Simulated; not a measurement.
RbH (CsCl type), relaxed with r2SCAN: space group Pm-3m (No. 221), cubic; conventional cell a = 3.568 Å, 22.72 Å³ an atom. Rb is surrounded by 8 H at 3.09 Å; H is surrounded by 8 Rb at 3.09 Å. One-shot G0W0@PBE in a plane-wave code on a 6×6×6 mesh (contour deformation, no spin-orbit coupling), from a PBE gap of 2.370 eV over the mesh points (the G0W0 gap is indirect on the mesh); the number N of bands summed and the screening cutoff rise together. No spin polarisation. The prototype was imposed, so other structures may be more stable.

```csv
N,cutoff (eV),1000/N,G0W0 gap (eV)
108,100,9.259,4.295
254,180,3.937,4.365
```

Problem. Lay a straight line in 1000/N through these rows.

Solution. The slope is -0.0132 eV per unit of 1000/N and the intercept 4.417 eV.

Problem. Predict the gap at N = 488 (260 eV).

Solution. 4.417 + (-0.0132) × 2.049 = 4.390 eV; the run gives 4.384 eV, -0.006 eV from the line.

Problem. With that run's result added, what limit do the last two rows suggest?

Solution. Their slope is (4.384 − 4.365)/(2.049 − 3.937) = -0.0101, which meets 1/N = 0 at 4.40 eV, against 4.417 eV from the first line. The slope flattens, so the first line overshoots; the k mesh isn't extrapolated.

Spin-orbit coupling is left out.

Run times: 3 timed runs behind this (inputs of 2 atoms) took 6.9 to 17 s of wall time each, on one NVIDIA H100 GPU, with 2 threads of AMD EPYC 7R13 (Zen 3). The hosts were shared, and the program was a development build.
